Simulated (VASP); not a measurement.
Crystal: GeH.

```
Ge H
1.0
     3.97000    0.00000    0.00000
    -1.98500    3.43812    0.00000
     0.00000    0.00000    5.54000
Ge H
2 2
Direct
  0.33333 0.66667 0.56679
  0.66667 0.33333 0.43321
  0.33333 0.66667 0.84838
  0.66667 0.33333 0.15162
```

Measurements of this composition are mostly on another form, of space group No. 186.

```yaml
Program: VASP 6.6.1
Task: relaxation of cell and atoms
Functional: PBE
Potentials_or_basis: VASP PAW PBE potentials, release 64 (Ge_d, H)
Cutoff: 600 eV
k_mesh: 9 × 9 × 6
Occupations: gaussian, width 0.05 eV
Spin: no spin polarisation
```

At the start: pressure 2.1 GPa; volume 18.90 Å³/atom.

Q: How do energy, volume and symmetry change on relaxing?

A: Over 36 steps the energy falls by 10.7 meV/atom and the volume is 20.30 Å³/atom (+7.4 %); space group P-3m1 (No. 164, to 0.05 Å).

Step by step:
```tsv
step	energy change (eV)	largest force (eV/Å)	pressure (GPa)	volume (Å³)
1	0.0000	0.3995	2.10	75.62
2	-0.0282	0.5347	0.81	78.35
3	-0.0310	0.3118	1.01	77.70
4	-0.0380	0.1670	-0.33	79.74
5	-0.0388	0.0883	-0.07	79.26
6	-0.0402	0.0564	-0.02	79.43
7	-0.0406	0.0579	-0.01	79.62
8	-0.0406	0.0567	-0.12	79.68
9	-0.0407	0.0318	-0.04	79.65
10	-0.0407	0.0336	-0.11	79.65
11	-0.0409	0.0281	0.07	79.51
12	-0.0409	0.0251	0.02	79.52
13	-0.0410	0.0141	0.03	79.53
14	-0.0410	0.0159	0.04	79.53
15	-0.0410	0.0184	0.02	79.55
16	-0.0411	0.0266	0.04	79.62
17	-0.0412	0.0446	0.01	79.75
18	-0.0413	0.0313	0.02	79.80
19	-0.0414	0.0384	0.02	79.82
20	-0.0414	0.0522	0.02	79.86
21	-0.0414	0.0496	-0.14	79.89
22	-0.0414	0.0489	-0.02	79.89
23	-0.0415	0.0483	-0.02	79.90
24	-0.0415	0.0465	-0.08	79.92
25	-0.0416	0.0430	0.08	79.97
26	-0.0417	0.0357	0.08	80.05
27	-0.0420	0.0360	0.12	80.21
28	-0.0422	0.0505	0.32	80.54
29	-0.0423	0.0480	0.22	80.68
30	-0.0424	0.0440	0.20	80.83
31	-0.0426	0.0352	0.11	81.12
32	-0.0427	0.0323	0.16	81.13
33	-0.0429	0.0307	0.12	81.16
34	-0.0428	0.0521	-0.07	81.23
35	-0.0429	0.0289	0.02	81.18
36	-0.0429	0.0057	0.01	81.20
```

Final structure:
```cif
data_structure
_symmetry_space_group_name_H-M 'P 1'
_symmetry_Int_Tables_number 1
_cell_length_a 4.0702
_cell_length_b 4.0702
_cell_length_c 5.6600
_cell_angle_alpha 90.000
_cell_angle_beta 90.000
_cell_angle_gamma 120.000
_cell_volume 81.20
loop_
_atom_site_label
_atom_site_type_symbol
_atom_site_fract_x
_atom_site_fract_y
_atom_site_fract_z
_atom_site_occupancy
Ge1 Ge 0.33333 0.66667 0.56480 1
Ge2 Ge 0.66667 0.33333 0.43520 1
H1 H 0.33333 0.66667 0.83863 1
H2 H 0.66667 0.33333 0.16137 1
```

Run time: the PBE cell relaxation behind this (4 atoms in its input) took 15 min (wall time) on one MPI rank of Intel Xeon Platinum 8488C (Sapphire Rapids). Command: `mpirun -np 1 vasp_std > vasp.out`. The host was shared with other jobs, which can slow a run.
